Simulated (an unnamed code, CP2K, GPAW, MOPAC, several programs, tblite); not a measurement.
# What each method gives for BeSnSb₂ (ordering on wurtzite)

An ordered 4-atom cell of BeSnSb₂ on the wurtzite lattice (P3m1), relaxed with r2SCAN in the unnamed code, was computed with several methods. It is trigonal, P3m1 (No. 156); conventional cell a = 4.276 Å, c = 7.163 Å, 28.36 Å³ an atom. Be is surrounded by 4 Sb at 2.51–2.57 Å; Sn is surrounded by 4 Sb at 2.80–2.82 Å; Sb is surrounded by 1 Be at 2.57 Å and 3 Sn at 2.82 Å; Sb is surrounded by 3 Be at 2.51 Å and 1 Sn at 2.80 Å. The structure was generated, not taken from experiment, and needn't be the ground state; spin polarisation is off.

```yaml
crystal:
  lattice:
    - [4.27623, 0.00000, 0.00000]
    - [-2.13812, 3.70333, 0.00000]
    - [0.00000, 0.00000, 7.16301]
  atoms:
    - { symbol: Be, position: [0.33333, 0.66667, 0.97590] }
    - { symbol: Sn, position: [0.66667, 0.33333, 0.52474] }
    - { symbol: Sb, position: [0.33333, 0.66667, 0.33418] }
    - { symbol: Sb, position: [0.66667, 0.33333, 0.91518] }
```

Gaps and times are for a single point on this cell; volume and bulk modulus come from each method's own relaxation or energy curve at fixed shape, which is too stiff where a cell has free coordinates or axes. Times are rough, from shared hosts (Arm Neoverse V1), and each method has its own mesh and cell size. A double dagger marks a value from a curve with shape and coordinates held. PM6 (MOPAC), PM7 (MOPAC), GFN1-xTB (tblite) treat a cluster of cells at its zone centre, which samples few k points: where these miss a band edge, the gap comes out too large for that reason alone. Gaps from k meshes are read at a limited set of points (mesh, symmetry points, PBE's band edges), so each method's own least gap may be somewhat smaller. xTB and the PM methods were fitted mostly to molecules, and can miss a solid's gap by electronvolts. Minimal bases can be far off for gaps. d marks a direct gap, i an indirect one (no mark: not told apart), a dash a value that wasn't computed or didn't pass its checks.

```json
{"method": "light PBE (260 eV and a coarse mesh)", "kind": "light plane-wave", "gap (eV)": "overlap 0.11", "own volume (Å³/atom)": "–", "bulk modulus (GPa)": "–", "atoms computed": "4", "processor time": "3.3 s"}
{"method": "GFN1-xTB (tblite)", "kind": "tight binding", "gap (eV)": "0", "own volume (Å³/atom)": "26.78‡", "bulk modulus (GPa)": "68‡", "atoms computed": "72", "processor time": "–"}
{"method": "PM7 (MOPAC)", "kind": "semi-empirical", "gap (eV)": "3.85", "own volume (Å³/atom)": "26.82‡", "bulk modulus (GPa)": "101‡", "atoms computed": "72", "processor time": "–"}
{"method": "PBE/SZV (CP2K)", "kind": "small basis", "gap (eV)": "0.02", "own volume (Å³/atom)": "–", "bulk modulus (GPa)": "–", "atoms computed": "4", "processor time": "–"}
{"method": "PBE/single zeta (GPAW)", "kind": "small basis", "gap (eV)": "overlap 0.06", "own volume (Å³/atom)": "–", "bulk modulus (GPa)": "–", "atoms computed": "4", "processor time": "–"}
{"method": "PM6 (MOPAC)", "kind": "semi-empirical", "gap (eV)": "3.59", "own volume (Å³/atom)": "–", "bulk modulus (GPa)": "–", "atoms computed": "72", "processor time": "–"}
{"method": "PBE/DZVP (CP2K)", "kind": "small basis", "gap (eV)": "overlap 0.10", "own volume (Å³/atom)": "–", "bulk modulus (GPa)": "–", "atoms computed": "4", "processor time": "–"}
{"method": "PBE", "kind": "semilocal", "gap (eV)": "overlap 0.12", "own volume (Å³/atom)": "28.84", "bulk modulus (GPa)": "48‡", "atoms computed": "4", "processor time": "28 s"}
{"method": "r2SCAN", "kind": "semilocal", "gap (eV)": "0", "own volume (Å³/atom)": "28.36", "bulk modulus (GPa)": "53‡", "atoms computed": "4", "processor time": "61 s"}
```

Volumes against r2SCAN's: PBE +1.7 %.

Runs without a result: GFN2-xTB (tblite) (single point).

With PBE and r2SCAN the bands overlap or touch, or nearly. Semilocal functionals can close a real gap, so this doesn't show a metal; small gaps of other methods may in turn close between the points read or with spin-orbit coupling, and the solid may be a semimetal.

No spin-orbit coupling is included; it can move band edges with weight on the heavy atoms by tenths of an eV.
